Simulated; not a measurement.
Cu2O, Cu2S, Cu2Se, Cu2Te: one prototype (antifluorite), with O, S, Se, Te on the same site. Each was relaxed with r2SCAN in a plane-wave code, and the gaps are read on those cells (d direct, i indirect). Computed values alone, no measurements; non-magnetic cells, some hypothetical.

```
compound  a (Å)        gap, PBE (eV)     gap, r2SCAN (eV)
    Cu2O  5.093  none (overlap 0.17)  none (overlap 0.13)
    Cu2S  5.529                    0                    0
   Cu2Se  5.775                    0                    0
   Cu2Te  6.119  none (overlap 0.06)           0.27 d (Γ)
```

From Cu2O to Cu2S, a changes by +0.437 Å. From Cu2S to Cu2Se, a changes by +0.246 Å. From Cu2Se to Cu2Te, a changes by +0.344 Å.

Spin-orbit coupling is left out, which matters wherever the heavy atoms make up the band edges.

Where bands overlap the cell is a metal at that level, and these k meshes limit energies, forces and stress. Overlaps of a few tenths of an eV in semilocal functionals can be an artefact that a hybrid or GW lifts.

Timing: 16 timed runs behind this (inputs of 3 atoms) needed 1.9 to 17 s of wall time each (median 4.2 s), on 2 threads of Arm Neoverse V1 (where recorded). Some hosts were shared, and the program was a development build.
